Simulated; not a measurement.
# Calculated with an electronic-structure code: SrCrO3, relaxation

Input:

```yaml
crystal:
  lattice:
    - [3.858852, 0.0, 0.0]
    - [0.0, 3.858852, 0.0]
    - [0.0, 0.0, 3.858852]
  atoms:
    - { symbol: Cr, position: [0.5, 0.5, 0.5] }
    - { symbol: O, position: [0.5, 0.5, 0.0] }
    - { symbol: O, position: [0.0, 0.5, 0.5] }
    - { symbol: O, position: [0.5, 0.0, 0.5] }
    - { symbol: Sr, position: [0.0, 0.0, 0.0] }
  symmetry: { tolerance: 0.0003 }
kpoints:
  mp_grid: { grid: [5, 5, 5], shift: [0, 0, 0] }
magnetization:
  spin_polarized: false
scf:
  occupations: { method: cold, width: 0.0564 }
  max_iter: 80
hamiltonian:
  pseudopotentials: { kind: paw }
  xc: pbe
  hubbard: { sites: [{ species: Sr, l: f, u_eff: 4.0 }] }
basis:
  ecutwfc: 420
output:
  forces: true
  stress: true
  eigenvalues: true
relax:
  max_steps: 40
  cell: {}
```

The command:

```bash
dft run input.yaml --threads 1 --pin off --max-ram 2560MiB --backend cpu --events-out ev --progress --plain --runs-dir out
```

Origin of the cell: a known structure type with other elements, at an estimated volume, so it need not be a known compound.

Output:

```
Error: inconsistent input (hamiltonian.hubbard.sites[].l, hamiltonian.hubbard.sites[].shell): the file of Sr doesn't list 4f, and it can't be added: PBE doesn't bind the shell 4f of the free atom, whose level lies at +0.95 eV. Type an atom or ion with it (hamiltonian.pseudopotentials.projection_atoms), take another file or name another shell
```

Problem. What is wrong with this input?

Solution. It holds a U on a shell that isn't there: `hamiltonian.hubbard` typed as { sites: [{ species: Sr, l: f, u_eff: 4.0 }] }. The input was rejected before any iteration.

The run behind this (5 atoms in its input) lasted 0.1 s of wall time on one thread of Intel Xeon 6975P-C (Granite Rapids). The host was shared with other jobs. The program was a development build.
